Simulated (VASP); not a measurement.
**CuCl (rocksalt), PBEsol single-point calculation: the unnamed code's output and VASP's**

```
Cu Cl
1.0
     0.00000    2.54077    2.54077
     2.54077    0.00000    2.54077
     2.54077    2.54077    0.00000
Cu Cl
1 1
Direct
  0.00000 0.00000 0.00000
  0.50000 0.50000 0.50000
```

The unnamed code printed

```
SCF 1 converged in 7 iterations: F = -7649.988060 eV  dr2 = 2.69e-10
  greatest PAW one-centre occupation: 1.000 electrons in one spin orbital (limit 2), on the Cu atom at site 0 (counted from 0), in its partial waves of l = 0
NSCF: frozen V_eff on 6 k-points
SCF converged after 7 iterations
Free energy (F): -7649.988060 eV
Harris-Foulkes:  -7649.988060 eV  (|F-HF|=1.66e-10)
Internal energy: -7649.988060 eV  (E = F + TS)
E sigma→0 (E₀):  -7649.988060 eV
Fermi energy:    9.850111 eV
--- Per-component energies (eV) ---
  E_band       = -452.846620
  E_kinetic    = 461.794582
  E_local      = -5360.400134  (includes V_loc(G=0)·N_el)
  E_nonlocal   = 442.432066
  E_hartree    = 2358.812112
  E_xc         = -191.792304
  E_vxc        = -232.599051  (∫ρ·V_xc dr)
  E_paw        = -2287.017252  (= ΣΔE_a)
  E_vpaw       = -481.699402  (= ΣTr[D̂ρ^β])
  E_aug_tail   = 0.000365  (compensation charges beyond the density's cutoff)
  E_ewald      = -3074.102129
  E_core_change = 0.284634  (= ΣΔE_core)
  E_smearing   = -0.000000  (= −TS)
  E_closure    = -0.000000  (closes the sum)
  Σ components = -7649.988060   (vs F -7649.988060, Δ=0.00e0)
--- Forces (eV/Å), atoms counted from 1 ---
  atom   1  Cu    -0.00000000     0.00000000     0.00000000
  atom   2  Cl     0.00000000    -0.00000000     0.00000000
  max |Σ_I F_I| component: 5.06e-30 eV/Å
--- Stress (GPa, compression-positive) ---
       -3.113294      -0.000000      -0.000000
        0.000000      -3.113294       0.000000
       -0.000000       0.000000      -3.113294
  P = ⅓ Tr σ = -3.1133 GPa (-31.133 kbar)
--- Band table (eV; the first three rows and the last of 29) ---
  k-point 0: bands = ["-100.8930", "-58.4790", "-58.4790", "-58.4790", "-7.4642", "6.2649", "6.2649", "6.2649", "8.1327", "8.1327", "8.1327", "8.1693", "8.1693", "10.1047", "19.0537", "19.0537", "19.0537"]
  k-point 1: bands = ["-100.8930", "-58.4792", "-58.4790", "-58.4790", "-7.3547", "5.3587", "5.9885", "5.9885", "8.1928", "8.1928", "8.2377", "8.4957", "8.4957", "10.9764", "17.9298", "18.8717", "18.8717"]
  k-point 2: bands = ["-100.8930", "-58.4796", "-58.4791", "-58.4791", "-7.0705", "3.8824", "5.5169", "5.5169", "8.3333", "8.3333", "8.3882", "9.1112", "9.1112", "12.3556", "16.6061", "17.5360", "17.5360"]
  k-point 28: bands = ["-100.8930", "-58.4798", "-58.4798", "-58.4795", "-6.4019", "3.8584", "3.8584", "4.2583", "8.4616", "8.4616", "8.6560", "8.6715", "8.7595", "13.0263", "16.7374", "17.0157", "17.0157"]
```

The two codes use different PAW datasets and cutoffs. VASP's cell holds 18 valence electrons and the unnamed code's 26. The unnamed code's stress includes a Pulay correction; VASP's doesn't.

Task: What does VASP give for the same cell and level of theory?

Result: gap between bands v and c 0.25 eV; least direct gap 1.73 eV; pressure -3.0 GPa.

From OUTCAR

```
k-points           NKPTS =     29   k-points in BZ     NKDIM =     29   number of bands    NBANDS=     16

   NELECT =      18.0000    total number of electrons

   dimension x,y,z NGX =    28 NGY =   28 NGZ =   28
   dimension x,y,z NGXF=    56 NGYF=   56 NGZF=   56

  energy-cutoff  :      520.00
  volume of cell :       32.80
      direct lattice vectors                 reciprocal lattice vectors
     0.000000000  2.540771909  2.540771909    -0.196790589  0.196790589  0.196790589
     2.540771909  0.000000000  2.540771909     0.196790589 -0.196790589  0.196790589
     2.540771909  2.540771909  0.000000000     0.196790589  0.196790589 -0.196790589

 k-points in reciprocal lattice and weights: KPOINTS created by Atomic Simulation Env
   0.00000000  0.00000000  0.00000000       0.002
   0.12500000  0.00000000  0.00000000       0.016
   0.25000000  0.00000000  0.00000000       0.016
   0.37500000  0.00000000  0.00000000       0.016
   0.50000000  0.00000000  0.00000000       0.008
   0.12500000  0.12500000  0.00000000       0.012
   0.25000000  0.12500000  0.00000000       0.047
   0.37500000  0.12500000  0.00000000       0.047
   ...

 E-fermi :   5.7051

 k-point     1 :       0.0000    0.0000    0.0000
  band No.  band energies     occupation
      1     -11.6645      2.00000
      2       2.0613      2.00000
      3       2.0613      2.00000
      4       2.0613      2.00000
      5       3.9487      2.00000
      6       3.9487      2.00000
      7       3.9487      2.00000
      8       3.9867      2.00000
      9       3.9867      2.00000
     10       5.9091      0.00000
     11      15.0593      0.00000
     12      15.0593      0.00000
     13      15.0593      0.00000
     14      18.0002      0.00000
     15      18.1609      0.00000
     16      18.1610      0.00000

 k-point     2 :       0.1250    0.0000    0.0000
  band No.  band energies     occupation
      1     -11.5552      2.00000
      2       1.1565      2.00000
      3       1.7868      2.00000
      4       1.7868      2.00000
      5       4.0088      2.00000
      6       4.0088      2.00000
      7       4.0530      2.00000
      8       4.3110      2.00000
      9       4.3110      2.00000
     10       6.7802      0.00000
     11      13.8503      0.00000
     12      14.8461      0.00000
     13      14.8461      0.00000
     14      16.4159      0.00000
     15      16.4159      0.00000
     16      17.8487      0.00000

 k-point     3 :       0.2500    0.0000    0.0000
  band No.  band energies     occupation
      1     -11.2715      2.00000
      2      -0.3191      2.00000
      3       1.3168      2.00000
      4       1.3168      2.00000
      5       4.1492      2.00000
      6       4.1492      2.00000
      7       4.2033      2.00000
      8       4.9247      2.00000
      9       4.9247      2.00000
     10       8.1623      0.00000
     11      12.4704      0.00000
     12      13.4582      0.00000
     13      13.4582      0.00000
     14      16.8907      0.00000
     15      16.8907      0.00000
     16      17.5147      0.00000

 k-point     4 :       0.3750    0.0000    0.0000
  band No.  band energies     occupation
      1     -10.9529      2.00000
      2      -1.4690      2.00000
      3       0.9675      2.00000
      4       0.9675      2.00000
      5       4.2960      2.00000
      6       4.2960      2.00000
      7       4.3814      2.00000
      8       5.4494      2.00000
      9       5.4494      2.00000
     10       8.6919      0.00000
     11      12.1492      0.00000
     12      12.2429      0.00000
     13      12.2429      0.00000
     14      17.8547      0.00000
     15      18.3009      0.00000
     16      18.3009      0.00000

 k-point     5 :       0.5000    0.0000    0.0000
  band No.  band energies     occupation
      1     -10.8080      2.00000
      2      -1.9048      2.00000
      3       0.8426      2.00000
      4       0.8426      2.00000
      5       4.3588      2.00000
      6       4.3588      2.00000
      7       4.4754      2.00000
      8       5.6618      2.00000
      9       5.6618      2.00000
     10       8.6203      0.00000
     11      11.7846      0.00000
     12      11.7846      0.00000
     13      12.3110      0.00000
     14      18.5298      0.00000
     15      19.3622      0.00000
     16      19.3622      0.00000

 k-point     6 :       0.1250    0.1250    0.0000
  band No.  band energies     occupation
      1     -11.5204      2.00000
      2       0.9586      2.00000
      3       1.7816      2.00000
      4       1.7816      2.00000
      5       3.8810      2.00000
      6       4.0159      2.00000
      7       4.1695      2.00000
      8       4.1695      2.00000
      9       4.3613      2.00000
     10       7.1465      0.00000
     11      13.9820      0.00000
     12      14.2128      0.00000
     13      14.8536      0.00000
     14      14.8536      0.00000
     15      18.3791      0.00000
     16      19.3122      0.00000

 ...

  Total       -0.6149795     -0.6149795     -0.6149795     -0.0000000      0.0000000     -0.0000000
  in kB      -30.0361440    -30.0361440    -30.0361440     -0.0000000      0.0000000     -0.0000000
  external PRESSURE =     -30.0361440 kB  Pullay stress =       0.0000000 kB

 POSITION                                       TOTAL-FORCE (eV/Angst)
 -----------------------------------------------------------------------------------
      0.00000      0.00000      0.00000         0.000000     -0.000000      0.000000
      2.54077      2.54077      2.54077        -0.000000      0.000000     -0.000000
 -----------------------------------------------------------------------------------
    total drift:                                0.000000      0.000000      0.000000

  FREE ENERGIE OF THE ION-ELECTRON SYSTEM (eV)
  ---------------------------------------------------
  free  energy   TOTEN  =        -6.7434491985 eV

  energy  without entropy=       -6.7434491985  energy(sigma->0) =       -6.74344920
```

Time and hardware: the PBEsol single point behind this (2 atoms in its input) took 22 s of wall time on one MPI rank of Intel Xeon Platinum 8488C. The command was `mpirun -np 1 vasp_std`. The host was shared with other jobs.
